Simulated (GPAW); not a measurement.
The system is TiTe.

```
Ti Te
1.0
     0.00000    3.05007    3.05007
     3.05007    0.00000    3.05007
     3.05007    3.05007    0.00000
Ti Te
1 1
Direct
  0.50000 0.50000 0.50000
  0.00000 0.00000 0.00000
```

The cell comes from a database or a generator and needn't be the stable form of this composition.

```yaml
Program: GPAW 26.7.0
Task: relaxation of cell and atoms
Functional: BLYP
Dispersion: D4
Potentials_or_basis: PAW data sets generated in the run's folder for this functional
Cutoff: 600 eV
Basis: pw
k_mesh: 8 × 8 × 8
Occupations: fermi-dirac, width 0.05 eV
Spin: no spin polarisation
```

At the start: pressure -4.0 GPa; volume 28.37 Å³/atom.

Q: How do energy, volume and symmetry change on relaxing?

A: Over 6 steps the energy falls by 228.0 meV/atom and the volume is 22.40 Å³/atom (-21.1 %); space group Fm-3m (No. 225, to 0.05 Å).

The path:
| step | energy change (eV) | largest force (eV/Å) | pressure (GPa) | volume (Å³) |
| --- | --- | --- | --- | --- |
| 1 | 0.0000 | 0.0000 | -4.02 | 56.75 |
| 2 | -0.0323 | 0.0000 | -7.82 | 55.89 |
| 3 | -0.1292 | 0.0000 | -9.45 | 54.13 |
| 4 | -0.4442 | 0.0000 | 2.44 | 43.51 |
| 5 | -0.4558 | 0.0000 | -0.69 | 45.18 |
| 6 | -0.4560 | 0.0000 | -0.02 | 44.79 |

Final structure:
```
Ti Te
1.0
     0.00001    2.81877    2.81877
     2.81877    0.00001    2.81877
     2.81877    2.81877    0.00001
Ti Te
1 1
Direct
  0.50000 0.50000 0.50000
  0.00000 0.00000 0.00000
```

Caveat: the real-space grid changes only in steps as the cell moves; the volume moved by over 15 % at a fixed basis, so the end points are rough; pairwise dispersion overbinds metals, which lowers pressure and volume.

Time and hardware: the BLYP+D4 cell relaxation behind this (2 atoms in its input) needed 2.3 min of wall time on one thread of Intel Xeon Platinum 8488C (Sapphire Rapids). The host was shared with other jobs, which can slow a run.
